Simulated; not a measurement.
## Stability checks on a candidate for Ca3PbO

The cell was relaxed from a distorted copy of a database structure.

All numbers below come from DFT PBE, scalar-relativistic, plane waves, PAW. Cutoff 420 eV, Γ-centred 8×8×8 mesh (5-atom cell), Gaussian smearing of 0.10 eV, no spin polarisation.

Space group Pm-3m (No. 221). a = 4.874 Å, b = 4.874 Å, c = 4.874 Å, α = 90.00°, β = 90.00°, γ = 90.00°
| atom | site | symmetry | x | y | z |
| --- | --- | --- | --- | --- | --- |
| Ca | 3c | 4/mm.m | 0.5000 | 0.0000 | 0.5000 |
| Pb | 1a | m-3m | 0.0000 | 0.0000 | 0.0000 |
| O | 1b | m-3m | 0.5000 | 0.5000 | 0.5000 |

Formation energies are uncorrected and refer to the elements' standard structures at the same level (O₂ as a molecule).

Question: These tests were run: energy against the elements; phonons on a 2×2×2 q mesh; elastic tensor. What do they show?

Answer:

```
                       test                         result
energy against the elements                  −1.55 eV/atom
  phonons on a 2×2×2 q mesh  no imaginary mode on the mesh
             elastic tensor        least eigenvalue 49 GPa
```

It fails none of these tests. Competing phases weren't compared here.

These runs have no spin–orbit coupling, which can matter for Pb. The run for the phonons used an 8×8×8 k mesh and Fermi–Dirac smearing of 0.15 eV. The run for the elastic tensor used an 8×8×8 k mesh and Fermi–Dirac smearing of 0.15 eV.

Wall-clock times, where recorded: PBE single point (5 atoms), 12 s; PBE cell relaxation (3 runs, 5 atoms), 30 to 44 s each; PBE elastic-constant run (5 atoms), 3 min; PBE phonon run, 35 min. They ran on one thread of Arm Neoverse N1. Each time covers all that its run computed. The hosts were shared with other jobs. The program was a development build.
